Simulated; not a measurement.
Level of theory: DFT PBE, scalar-relativistic, plane waves, PAW. All cells share a 420 eV cutoff and Γ-centred k meshes spaced at most about 0.3 Å⁻¹ (about 0.25 or finer for metals, 2π included). No spin polarisation.

Temperature and zero-point effects are left out.

Two relaxed structures of HfBeC2N:

1.

```
Hf Be C N
1.0
     3.22471    0.00000    0.00000
     0.00000    4.79279    0.00000
    -0.17421    0.00000    6.42213
Hf Be C N
2 2 4 2
Cartesian
  1.8731 4.7887 1.3120
  1.7860 0.0041 4.5231
  0.0633 2.9311 3.0721
  -0.0238 1.8617 6.2832
  2.4964 2.3621 1.6124
  2.4093 2.4307 4.8234
  1.5948 2.4047 0.6841
  1.5077 2.3881 3.8952
  0.1646 4.6585 2.9660
  0.0775 0.1343 6.1771
```

2.

```
Hf Be C N
1.0
     3.28690    0.00000    0.00000
     0.00000    3.28690    0.00000
     0.00000    0.00000    4.36047
Hf Be C N
1 1 2 1
Direct
  0.50000 0.50000 0.50000
  0.00000 0.00000 0.00000
  0.50000 0.00000 0.00000
  0.00000 0.50000 0.00000
  0.00000 0.00000 0.50000
```

Question: Which is lower in energy, and by how much?

Answer: Cell 1 is lower, by 1.11 eV/atom. Cell 1 has space group Pc (No. 7), 9.9 Å³/atom and no gap on its mesh; cell 2 has space group P4/mmm (No. 123), 9.4 Å³/atom and no gap. Counting C or N atoms around Be and Hf (for each partner element, those within 1.25 times its shortest distance or 1.15 times the sum of covalent radii, where it is the nearest in units of that sum or under 1.3; a plus sign parts groups by distance over the sum of covalent radii), cell 1 has Hf 8, Be 3+2 and cell 2 has Hf 4+8, Be 4. Cell 1 holds C–C pairs (shortest 1.29 Å); in cell 2 the shortest C–C distance is 2.32 Å. The lower one is the more open, so pressure narrows the difference. In cell 1, Hf is surrounded by 4 N at 2.24–2.38 Å, 4 C at 2.47–2.52 Å, 3 Be at 2.80–2.92 Å, 1 Be at 3.13 Å and 4 Hf at 3.21–3.22 Å; around Be lie 1 N at 1.73 Å, 2 C at 1.75–1.76 Å, 2 C at 2.02–2.04 Å, 3 Hf at 2.80–2.92 Å and 4 C at 2.89–2.97 Å; C on its first site is surrounded by 1 C at 1.29 Å, 1 Be at 1.76 Å, 1 Be at 2.02 Å, 2 Hf at 2.47–2.52 Å and 2 C at 2.49–2.50 Å; around N lie 1 Be at 1.73 Å and 4 Hf at 2.24–2.38 Å; 1 more site not described. In cell 2, Hf has 4 N at 2.32 Å and 8 C at 2.73 Å; Be has 4 C at 1.64 Å and 2 N at 2.18 Å; around C lie 2 Be at 1.64 Å, 4 C at 2.32 Å, 4 Hf at 2.73 Å and 4 N at 2.73 Å; N is surrounded by 2 Be at 2.18 Å, 4 Hf at 2.32 Å and 8 C at 2.73 Å. Origin: cell 1, invented, then shaken at random and relaxed again; cell 2, invented. Shaken at random and relaxed again, cell 2 falls into cell 1, 1.11 eV/atom lower, so it is a saddle point or a shallow minimum.

Spin–orbit coupling, which can matter for Hf, is left out. A magnetic state wasn't ruled out in cells without spin, among them P4/mmm. Cells without such a test can be saddle points.
